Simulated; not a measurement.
## Is this Sn2GeO3 structure stable?

It was reached by relaxing an invented guess, and it needn't be the stable form of this composition.

Theory: DFT PBE, scalar-relativistic, plane waves, PAW. Settings of the last relaxation (12-atom cell): 420 eV, 8×8×2 k points, Gaussian smearing of 0.02 eV, no spin polarisation.

Space group Pm (No. 6). a = 4.140 Å, b = 3.526 Å, c = 14.876 Å, α = 90.00°, β = 90.03°, γ = 90.00°
```
atom  site  symmetry       x       y       z
  Sn    1b         m  0.9753  0.5000  0.0776
  Sn    1b         m  0.0107  0.5000  0.4030
  Sn    1b         m  0.0140  0.5000  0.7497
  Sn    1a         m  0.5132  0.0000  0.5930
  Ge    1a         m  0.5504  0.0000  0.2576
  Ge    1a         m  0.4360  0.0000  0.9319
   O    1a         m  0.0219  0.0000  0.9920
   O    1a         m  0.9650  0.0000  0.3175
   O    1a         m  0.0132  0.0000  0.6606
   O    1b         m  0.4998  0.5000  0.0051
   O    1b         m  0.4876  0.5000  0.3308
   O    1b         m  0.5129  0.5000  0.6811
```

Energies over the elements count from the elements' standard structures at the same level (O₂ as a molecule), with no fitted energy shifts. The references include grey tin.

Task: These tests were run: energy against the elements; phonons on a 2×2×1 q mesh. What do they show?

Result:

| test | result |
| --- | --- |
| energy against the elements | −1.181 eV/atom |
| phonons on a 2×2×1 q mesh | imaginary modes down to 54i cm⁻¹ |

It fails one test: phonons on a 2×2×1 q mesh. So it isn't even a local minimum.

Weakly bound directions are ill-defined at this level, which has no dispersion term. The run for the phonons used an 8×8×2 k mesh.

Wall times, where recorded: PBE single point (12 atoms), 4 s; PBE cell relaxation (12 atoms), 62 s; PBE phonon run, 37 min. They ran on 4 threads of AMD EPYC 9R45 (Zen 5). Launch command: `dft run input.yaml --threads 4 --pin off --max-ram 8192MiB --backend cpu --events-out ev --progress --plain --runs-dir out`. Each time covers all that its run computed. The hosts were shared with other jobs. The program was a development build.
